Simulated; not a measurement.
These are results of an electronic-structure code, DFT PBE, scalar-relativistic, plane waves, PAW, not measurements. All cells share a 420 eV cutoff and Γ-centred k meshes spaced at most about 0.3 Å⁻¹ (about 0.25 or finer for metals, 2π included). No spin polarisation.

These are static total energies at zero pressure.

Two relaxed structures of Sn₃Ru:

A.

```yaml
crystal:
  lattice:
    - [5.59264, 0.00000, 0.00000]
    - [0.00000, 5.59264, 0.00000]
    - [0.00000, 0.00000, 5.59264]
  atoms:
    - { symbol: Sn, position: [0.00000, 0.50000, 0.25000] }
    - { symbol: Sn, position: [0.00000, 0.50000, 0.75000] }
    - { symbol: Sn, position: [0.25000, 0.00000, 0.50000] }
    - { symbol: Sn, position: [0.75000, 0.00000, 0.50000] }
    - { symbol: Sn, position: [0.50000, 0.75000, 0.00000] }
    - { symbol: Sn, position: [0.50000, 0.25000, 0.00000] }
    - { symbol: Ru, position: [0.00000, 0.00000, 0.00000] }
    - { symbol: Ru, position: [0.50000, 0.50000, 0.50000] }
```

B.

```yaml
crystal:
  lattice:
    - [2.07594, -4.79471, 0.00000]
    - [2.07594, 4.79471, 0.00000]
    - [0.00000, 0.00000, 8.80851]
  atoms:
    - { symbol: Sn, position: [0.42589, 0.57411, 0.75000] }
    - { symbol: Sn, position: [0.57411, 0.42589, 0.25000] }
    - { symbol: Sn, position: [0.85629, 0.14371, 0.05036] }
    - { symbol: Sn, position: [0.14371, 0.85629, 0.55036] }
    - { symbol: Sn, position: [0.14371, 0.85629, 0.94964] }
    - { symbol: Sn, position: [0.85629, 0.14371, 0.44964] }
    - { symbol: Ru, position: [0.72261, 0.27739, 0.75000] }
    - { symbol: Ru, position: [0.27739, 0.72261, 0.25000] }
```

Question: Which would you expect to be lower, and how large is the difference?

Answer: B is lower, by 0.39 eV/atom. A has the A15 type, space group Pm-3n (No. 223), 21.9 Å³/atom and no gap on its mesh; B has space group Cmcm (No. 63), 21.9 Å³/atom and no gap. Counting all near atoms (those within 1.25 times the shortest distance at each site; a plus sign parts nearer from farther groups; a slash parts the counts of unlike sites), A has Sn 2+12, Ru 12 and B has Sn 12/3+10, Ru 9. In A, around Sn lie 2 Sn at 2.80 Å, 4 Ru at 3.13 Å and 8 Sn at 3.42 Å; Ru has 12 Sn at 3.13 Å. In B, around Sn on a site of symmetry m2m lie 3 Ru at 2.85 Å, 2 Sn at 3.23 Å and 8 Sn at 3.43 Å; Sn on a site of symmetry m is surrounded by 3 Ru at 2.82–2.94 Å, 3 Sn at 2.90–3.04 Å, 1 Sn at 3.23 Å and 5 Sn at 3.43–3.52 Å; Ru is surrounded by 9 Sn at 2.82–2.94 Å. Both come from invented guesses.

Cells relaxed within their symmetry can be saddle points.
